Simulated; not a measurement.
## Al₄AsN₃ (ordering on wurtzite): the band gap by level of theory

All numbers come from an electronic-structure code. Simulation only: non-magnetic, and no claim that this is the phase found in nature.

The cell is Al₄AsN₃ as one 8-atom ordering (Cm) on the wurtzite lattice; cell and atoms were relaxed with r2SCAN. It is monoclinic, Cm (No. 8); a = 12.174 Å, b = 3.327 Å, c = 5.760 Å, β = 116.8° in the conventional setting, 13.01 Å³ an atom. N is surrounded by 4 Al at 1.93–2.12 Å; N is surrounded by 4 Al at 1.90–2.06 Å; Al is surrounded by 3 N at 1.93–1.94 Å and 1 As at 2.27 Å; Al is surrounded by 4 N at 2.01–2.12 Å; N is surrounded by 4 Al at 1.91–2.01 Å; As is surrounded by 4 Al at 2.25–2.28 Å; Al is surrounded by 2 N at 1.90–1.91 Å and 2 As at 2.25 Å; Al is surrounded by 3 N at 1.94–2.00 Å and 1 As at 2.28 Å.

```
N Al As
1.0
     6.08693   -1.66359    0.04304
     6.08693    1.66359    0.04304
    -2.63670    0.00000    5.12093
N Al As
3 4 1
Cartesian
  10.5134 0.0000 3.5972
  8.8585 0.0000 0.4849
  5.5341 0.0000 0.8388
  -0.0587 0.0000 4.5804
  10.6639 0.0000 1.4781
  7.2960 0.0000 1.5650
  3.5689 0.0000 4.0778
  1.5620 0.0000 2.9903
```

On this one geometry the levels give:
```
  level  k mesh             gap (eV)      kind   edges  least direct gap (eV)        rough cost
    PBE   8×8×6  none (overlap 0.34)         –       –                      –   40 core-seconds
PBE+SOC   8×8×6  none (overlap 0.34)         –       –                      –  2.7 core-minutes
 r2SCAN   8×8×6  none (overlap 0.09)         –       –                      –   60 core-seconds
  HSE06   4×4×4                 0.29  indirect  Y₂ → Γ                   0.40    5 core-minutes
```
All runs use a smearing of 0.02 eV.
Wave cutoffs: 420 eV, 500 eV (r2SCAN).
Points off the special ones are mesh points or PBE's searched band edges, reused at the other levels.
Costs come from shared machines and give only the order; PBE's includes the band path. The runs had 4 threads of Intel(R) Xeon(R) Platinum 8375C CPU @ 2.90GHz (Ice Lake), with other jobs on the host.

With HSE06 the valence top lies at Y₂ and the conduction bottom at Γ, 0.29 eV higher; the smallest vertical gap, at Γ, is 0.40 eV. With PBE+SOC the bands overlap by 0.34 eV (counted from 1, band 42 peaks at Y₂ and band 43 bottoms out at Γ–C (0.10 of the way from Γ)): no gap.

The levels disagree on the kind of gap: indirect with HSE06; no gap with PBE, PBE+SOC, r2SCAN.

Only the levels marked +SOC include spin-orbit coupling.

Where bands overlap the cell is a metal at that level, and these k meshes limit energies, forces and stress. Overlaps of a few tenths of an eV in semilocal functionals can be an artefact that a hybrid or GW lifts.

The meshes of the hybrids are coarse, so their gaps aren't converged to the digits shown.
